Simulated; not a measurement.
All numbers below come from an electronic-structure code, DFT PBE, scalar-relativistic, plane waves, PAW. All cells share a 420 eV cutoff and Γ-centred k meshes spaced at most about 0.3 Å⁻¹ (about 0.25 or finer for metals, 2π included). No spin polarisation in the final relaxations.

These are static total energies at zero pressure. All come from trial cells, and lower structures may exist.

Question: Which of these relaxed structures of ZrTi2N3 is the lowest in energy?
A.

```cif
data_structure
_symmetry_space_group_name_H-M 'I4/mmm'
_symmetry_Int_Tables_number 139
_cell_length_a 3.1082
_cell_length_b 3.1082
_cell_length_c 13.1432
_cell_angle_alpha 90.000
_cell_angle_beta 90.000
_cell_angle_gamma 90.000
_cell_volume 126.98
loop_
_atom_site_label
_atom_site_type_symbol
_atom_site_symmetry_multiplicity
_atom_site_Wyckoff_symbol
_atom_site_fract_x
_atom_site_fract_y
_atom_site_fract_z
_atom_site_occupancy
Zr1 Zr 2 a 0.00000 0.00000 0.00000 1
Ti1 Ti 4 e 0.50000 0.50000 0.17375 1
N1 N 4 e 0.00000 0.00000 0.16979 1
N2 N 2 b 0.50000 0.50000 0.00000 1
```

B.

```cif
data_structure
_symmetry_space_group_name_H-M 'P6_3/mmc'
_symmetry_Int_Tables_number 194
_cell_length_a 3.0298
_cell_length_b 3.0298
_cell_length_c 15.7764
_cell_angle_alpha 90.000
_cell_angle_beta 90.000
_cell_angle_gamma 120.000
_cell_volume 125.42
loop_
_atom_site_label
_atom_site_type_symbol
_atom_site_symmetry_multiplicity
_atom_site_Wyckoff_symbol
_atom_site_fract_x
_atom_site_fract_y
_atom_site_fract_z
_atom_site_occupancy
Zr1 Zr 2 d 0.33333 0.66667 0.75000 1
Ti1 Ti 4 f 0.33333 0.66667 0.08033 1
N1 N 4 e 0.00000 0.00000 0.66053 1
N2 N 2 a 0.00000 0.00000 0.00000 1
```

Answer: A. It has Zr and Ti ordered on rock salt sites, space group I4/mmm (No. 139); the next, B, with space group P6_3/mmc (No. 194), lies 89 meV/atom higher. Counting N atoms around Ti and Zr (those within 1.25 times the shortest such distance or 1.15 times the sum of covalent radii), the lowest and the next both have Zr 6, Ti 6.

Cells relaxed within their symmetry can be saddle points. Some candidate types were left out of the draw beforehand, so a known form may be missing.

Cost: of two of the runs behind this (PBE cell relaxation; inputs of 6 to 12 atoms), the shorter took 2.1 min of wall time and the longer 3.2 min, on one thread of Intel Xeon Platinum 8488C (Sapphire Rapids). Launch command: `dft run input.yaml --threads 1 --pin off --max-ram 2560MiB --backend cpu --events-out ev --progress --plain --runs-dir out`. The hosts were shared with other jobs. The program was a development build.
